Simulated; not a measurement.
NaLuSe₂: single run

Run with:

```bash
dft run input.yaml --threads 1 --pin off --max-ram 2560MiB --backend cpu --events-out ev --progress --plain --runs-dir out
```

The input file (plane waves):

```yaml
crystal:
  lattice:
    - [2.014378, 3.489005, 0.0]
    - [-2.014378, 3.489005, 0.0]
    - [0.0, -2.326, 6.807627]
  atoms:
    - { symbol: Lu, position: [0.0, 0.0, 0.0] }
    - { symbol: Se, position: [0.25716, 0.25716, 0.77148] }
    - { symbol: Se, position: [0.74284, 0.74284, 0.22852] }
    - { symbol: Na, position: [0.5, 0.5, 0.5] }
kpoints:
  mp_grid: { grid: [5, 5, 5], shift: [0, 0, 0] }
magnetization:
  spin_polarized: true
scf:
  occupations: { method: fermi_dirac, width: 0.0212 }
hamiltonian:
  pseudopotentials: { kind: paw }
  xc: r2scan
basis:
  ecutwfc: 500
  xc_grid: 3
total_charge: -1.0
output:
  forces: true
  stress: true
  eigenvalues: true
  write_density: true
  write_potential: true
  elf: true
  volumetric_format: npy
```

Origin of the cell: a known structure type with other elements, at an estimated volume, so it need not be a known compound.

Output (shortened):

```
Pseudopotentials: kind: paw
Pseudopotential: Lu, paw, valence charge 25, recommended cutoff 500 eV (meta_gga), Lu.paw
Pseudopotential: Se, paw, valence charge 16, recommended cutoff 500 eV (meta_gga), Se.paw
Pseudopotential: Na, paw, valence charge 9, recommended cutoff 500 eV (meta_gga), Na.paw
Functional definition: r2SCAN
  exchange = r2scan_x(k0 = k0, k1 = k1, a1 = a1)
  correlation = r2scan_c
Crystal: 4 atoms, lattice volume = 95.690 Å³
Basis set: ecut = 500 eV, 2437 PW (Γ), exchange–correlation on 90×90×162 points (27 copies of the dense FFT grid, shifted against one another)
Bands: 41, of which v1, the nominal top of the filled ones, is band 34 counted from 1 (33 counted from 0)
Symmetry: 12 space group operations
[… 11 lines left out …]
Initial density: superposition of atomic densities (chi_scale 0.1, normalization cell, long waves kept (reshape's long-wave potential 0.04 eV rms))
Functional: x = r2scan, c = r2scan; τ floored in thin density (d = 2e-4 eV/Å³)
SCF iter   1: F=—  HF=-27187.715288 eV  Δρ=3.68e-2  dr2=6.97e0  dr2_τ=2.56e-2  dr2_m=0.00e0  M=0.000 μB ∫|m|=0.000 μB
SCF iter   2: F=—  HF=-27186.372535 eV  Δρ=2.57e-2  dr2=2.79e0  dr2_τ=5.63e-3  dr2_m=0.00e0  M=0.000 μB ∫|m|=0.000 μB  defer=27
SCF iter   3: F=—  HF=-27185.022210 eV  Δρ=1.29e-2  dr2=3.17e-1  dr2_τ=8.22e-3  dr2_m=5.19e-2  M=1.000 μB ∫|m|=1.000 μB  defer=28
SCF iter   4: F=—  HF=-27185.322450 eV  Δρ=1.07e-2  dr2=3.13e-1  dr2_τ=5.03e-3  dr2_m=1.21e-2  M=0.488 μB ∫|m|=0.535 μB  defer=36
SCF iter   5: F=—  HF=-27185.217561 eV  Δρ=6.70e-3  dr2=9.65e-2  dr2_τ=2.38e-3  dr2_m=4.92e-3  M=0.425 μB ∫|m|=0.473 μB  defer=60
SCF iter   6: F=—  HF=-27185.167093 eV  Δρ=4.29e-3  dr2=4.11e-2  dr2_τ=1.32e-4  dr2_m=3.21e-3  M=0.373 μB ∫|m|=0.420 μB  defer=57
SCF iter   7: F=—  HF=-27185.161121 eV  Δρ=1.76e-3  dr2=5.18e-3  dr2_τ=2.70e-5  dr2_m=1.16e-3  M=0.255 μB ∫|m|=0.296 μB  defer=57
SCF iter   8: F=—  HF=-27185.165692 eV  Δρ=6.39e-4  dr2=1.04e-4  dr2_τ=4.40e-6  dr2_m=3.29e-4  M=0.177 μB ∫|m|=0.205 μB  defer=57
SCF iter   9: F=—  HF=-27185.168073 eV  Δρ=2.48e-4  dr2=1.51e-5  dr2_τ=1.06e-6  dr2_m=4.82e-5  M=0.133 μB ∫|m|=0.147 μB  defer=58
SCF iter  10: F=—  HF=-27185.168415 eV  Δρ=6.34e-5  dr2=1.43e-6  dr2_τ=1.47e-7  dr2_m=2.65e-6  M=0.113 μB ∫|m|=0.120 μB  defer=57
SCF iter  11: F=—  HF=-27185.168313 eV  Δρ=3.49e-5  dr2=3.46e-6  dr2_τ=4.14e-8  dr2_m=0.00e0  M=0.000 μB ∫|m|=0.000 μB  defer=31
SCF iter  12: F=—  HF=-27185.168316 eV  Δρ=1.95e-5  dr2=1.25e-6  dr2_τ=1.94e-8  dr2_m=0.00e0  M=0.000 μB ∫|m|=0.000 μB  defer=30
SCF iter  13: F=—  HF=-27185.168316 eV  Δρ=1.46e-5  dr2=7.11e-7  dr2_τ=1.87e-8  dr2_m=0.00e0  M=0.000 μB ∫|m|=0.000 μB  defer=30
SCF iter  14: F=-27185.168315 eV  HF=-27185.168315 eV  Δρ=3.86e-6  dr2=6.74e-8  dr2_τ=4.21e-10  dr2_m=0.00e0  M=0.000 μB ∫|m|=0.000 μB
SCF 1 converged in 14 iterations: F = -27185.168315 eV  dr2 = 6.74e-8
SCF converged after 14 iterations
Magnetization: 0.0000 μB (33.5000 up, 33.5000 down)
Absolute magnetization: 0.0000 μB (∫|ρ↑−ρ↓|)
Spin contamination: 0.0000 ħ² per cell (⟨S²⟩ above its minimum at these occupations)
Per-site moments (μB) at R_I (Å): [(0.0, 1.154295), (0.0, 1.154295), (0.0, 1.154295), (0.0, 1.225472)]
Free energy (F): -27185.168315 eV
Harris-Foulkes:  -27185.168315 eV  (|F-HF|=1.42e-8)
Internal energy: -27185.163709 eV  (E = F + TS)
E sigma→0 (E₀):  -27185.166012 eV
Entropy (-TS):   -0.004606 eV (-1.152 meV/atom)
Fermi energy:    11.606348 eV
--- Per-component energies (eV) ---
  E_band       = -1034.707938
  E_kinetic    = 796.693536
  E_local      = -13968.490635  (includes V_loc(G=0)·N_el)
  E_nonlocal   = -504.550152
  E_hartree    = 6231.298283
  E_xc         = -460.786692
  E_vxc        = -576.535549  (∫ρ·V_xc dr)
  E_paw        = -11501.349138  (= ΣΔE_a)
  E_vpaw       = 723.897038  (= ΣTr[D̂ρ^β])
  E_aug_tail   = -0.000407  (compensation charges beyond the density's cutoff)
  E_vtau       = 31.693364  (kinetic-family band-sum trace: ∫τ·v_τ [+ j·A + Jᵃ·Aᵃ] dr)
  E_ewald      = -7775.100218
  E_core_change = -2.878285  (= ΣΔE_core)
  E_smearing   = -0.004606  (= −TS)
  E_deformation_potential = -15.529883  (in the stress; not in F)
  Σ components = -27185.168315   (vs F -27185.168315, Δ=0.00e0)
--- Forces (eV/Å), atoms counted from 1 ---
  atom   1  Lu     0.000000     0.000000     0.000000
  atom   2  Se     0.000000    -0.000000    -0.520803
  atom   3  Se     0.000000     0.000000     0.520803
  atom   4  Na    -0.000000     0.000000     0.000000
  max |Σ_I F_I| component: 1.16e-18 eV/Å
--- Stress (GPa, compression-positive) ---
       -4.825876       0.000000       0.000000
        0.000000      -4.825876       0.000000
        0.000000       0.000000      -3.280253
  P = ⅓ Tr σ = -4.3107 GPa (-43.107 kbar)
```

Caveats: charged cell with a uniform background, whose pressure depends on convention; no moments, though an odd count or open d shells may carry them; no spin-orbit coupling, though heavy elements are present; spin is on but no moment was typed; the k mesh is coarse if the cell is a metal.

It ran for 30 s on 1 thread of Arm Neoverse V2, with other jobs on the host, peak memory 0.56 GiB, from the program's own first density.
